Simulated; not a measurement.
## Mo₂N (P4/mmm)

The calculation used DFT PBE, scalar-relativistic, plane waves, PAW.

Cutoff 420 eV; k points 16×16×12 on the computed 3-atom cell (Γ-centred); Gaussian smearing, width 0.10 eV; no spin polarisation.

The structure is relaxed at this level of theory with its symmetry kept, and needn't be the ground state of this composition.

```cif
data_structure
_symmetry_space_group_name_H-M 'P4/mmm'
_symmetry_Int_Tables_number 123
_cell_length_a 2.9735
_cell_length_b 2.9735
_cell_length_c 4.1743
_cell_angle_alpha 90.000
_cell_angle_beta 90.000
_cell_angle_gamma 90.000
_cell_volume 36.91
loop_
_atom_site_label
_atom_site_type_symbol
_atom_site_symmetry_multiplicity
_atom_site_Wyckoff_symbol
_atom_site_fract_x
_atom_site_fract_y
_atom_site_fract_z
_atom_site_occupancy
Mo1 Mo 1 a 0.00000 0.00000 0.00000 1
Mo2 Mo 1 d 0.50000 0.50000 0.50000 1
N1 N 1 c 0.50000 0.50000 0.00000 1
```

```json
{
 "Space group": "P4/mmm (No. 123)",
 "Volume per atom": "12.30 Å³",
 "Formation energy from the elements' standard states (uncorrected)": "-0.213 eV/atom",
 "Kohn–Sham band gap": "none (metal)",
 "Density of states at the Fermi level": "2.1 states/eV per cell",
 "Orbital (Löwdin) character within 0.5 eV of the Fermi level": "Mo 4d 88 %",
 "Bulk modulus": "304 GPa",
 "Its pressure derivative": "4.4",
 "Bader charge by site (e)": "Mo (1 in the cell) 1.02, Mo (1 in the cell) 0.57, N (1 in the cell) -1.58"
}
```

Spin polarisation was left out, and a magnetic state may lie lower.

The cell was found from a structure generator's guess, not taken from experiment. Löwdin shares on free-atom orbitals overweight diffuse shells.

Wall times with 3 atoms in the input, where recorded: PBE cell relaxation, 26 s; PBE single point, 45 s. They ran on one thread of Arm Neoverse V2. Launch command: `dft run input.yaml --threads 1 --pin off --max-ram 3072MiB --backend cpu --events-out ev --progress --plain --runs-dir out`. This isn't a like-for-like benchmark. The hosts were shared with other jobs. The program was a development build.
